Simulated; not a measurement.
Computed with DFT PBE, scalar-relativistic, plane waves, PAW. Cutoff 420 eV, Γ-centred meshes of about 0.25 Å⁻¹ or finer for metals and 0.3 Å⁻¹ for insulators (2π included), Gaussian smearing. No spin polarisation.

These are static total energies at zero pressure.

Two forms of Hf₆F were relaxed alike.

1.

Space group P-31c (No. 163). a = 5.621 Å, b = 5.621 Å, c = 10.357 Å, α = 90.00°, β = 90.00°, γ = 120.00°
```
atom  site  symmetry       x       y       z
  Hf   12i         1  0.6648  0.6781  0.6179
   F    2c       3.2  0.6667  0.3333  0.7500
```

2.

Space group P-3m1 (No. 164). a = 3.251 Å, b = 3.251 Å, c = 15.598 Å, α = 90.00°, β = 90.00°, γ = 120.00°
```
atom  site  symmetry       x       y       z
  Hf    2d       3m. 0.6667  0.3333  0.8974
  Hf    2d       3m. 0.6667  0.3333  0.2565
  Hf    2d       3m. 0.3333  0.6667  0.4200
   F    1a      -3m. 0.0000  0.0000  0.0000
```

Question: Which is lower in energy, and by how much?

Answer: Cell 1 is lower, by 69 meV/atom. Cell 1 has space group P-31c (No. 163), 20.2 Å³/atom and no gap on its mesh; cell 2 has space group P-3m1 (No. 164), 20.4 Å³/atom and no gap. In cell 1, Hf is surrounded by 1 F at 2.38 Å and 12 Hf at 3.06–3.37 Å; F has 6 Hf at 2.38 Å. In cell 2, Hf on its first site is surrounded by 3 F at 2.47 Å, 3 Hf at 3.05 Å, 6 Hf at 3.25 Å and 3 Hf at 3.71 Å; Hf on its second site has 12 Hf at 3.05–3.25 Å; around F lie 6 Hf at 2.47 Å; 1 more site not described. Both come from trial cells of a structure search, whose lowest cell (P-31m, 20.2 Å³/atom) lies 13 meV/atom below the lower of the two.

Spin–orbit coupling, which can matter for Hf, is left out. A magnetic state wasn't ruled out in cells without spin, among them P-3m1. Cells relaxed within their symmetry can be saddle points. Some structure types and database cells were kept out of the candidates from the start, so a known form may be missing.

Run times: 3 of the runs behind this (PBE cell relaxation; inputs of 7 to 14 atoms) needed 82 s to 3.6 min of wall time each, on one thread of Intel Xeon 6975P-C (Granite Rapids). Launch command: `dft run input.yaml --threads 1 --pin off --max-ram 2560MiB --backend cpu --events-out ev --progress --plain --runs-dir out`. The hosts were shared, so the times are rough. The program was a development build.
